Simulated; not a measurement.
Relaxed free-standing sheet of LaTeBr:

```
CELL_PARAMETERS angstrom
4.54330 0.00000 0.00000
-2.27165 3.93461 0.00000
0.00000 0.00000 32.00000
ATOMIC_POSITIONS crystal
La 0.00000 0.00000 0.50076
Te 0.33333 0.66667 0.55247
Br 0.66667 0.33333 0.44677
```

These are results of DFT PBE+D3(BJ), scalar-relativistic, plane waves, PAW, not measurements. Plane waves to 420 eV, a k mesh through Γ of 9×9×1 on the computed 3-atom cell and Gaussian smearing (0.02 eV); no spin polarisation. No periodic images along c.

```
Band gap on the sampled k points                  : 2.42 eV
Least direct gap                                  : 2.50 eV
Ionisation potential from the Kohn-Sham band edge : 6.53 eV (top face), 5.53 eV (bottom face)
Electron affinity from the Kohn-Sham band edge    : 4.11 eV (top face), 3.11 eV (bottom face)
Bader charges (e)                                 : La1 1.71, Te2 -0.99, Br3 -0.72
```

Spin-orbit coupling is left out, which matters for the bands of heavy elements. Empty f levels come out too low without a Hubbard U and can form the conduction band's edge or flat bands above it. The sheet is a generated trial structure of the 1T type, which may not exist.

Timing: the PBE+D3(BJ) single point behind this (3 atoms in its input) took 45 s of wall time on 2 threads of Arm Neoverse V2, with a peak memory of 0.84 GiB. Launch command: `dft run input.yaml --threads 2 --pin off --max-ram 5632MiB --backend cpu --events-out ev --progress --plain --runs-dir out`. The host was shared, so the time is rough. The program was a development build.
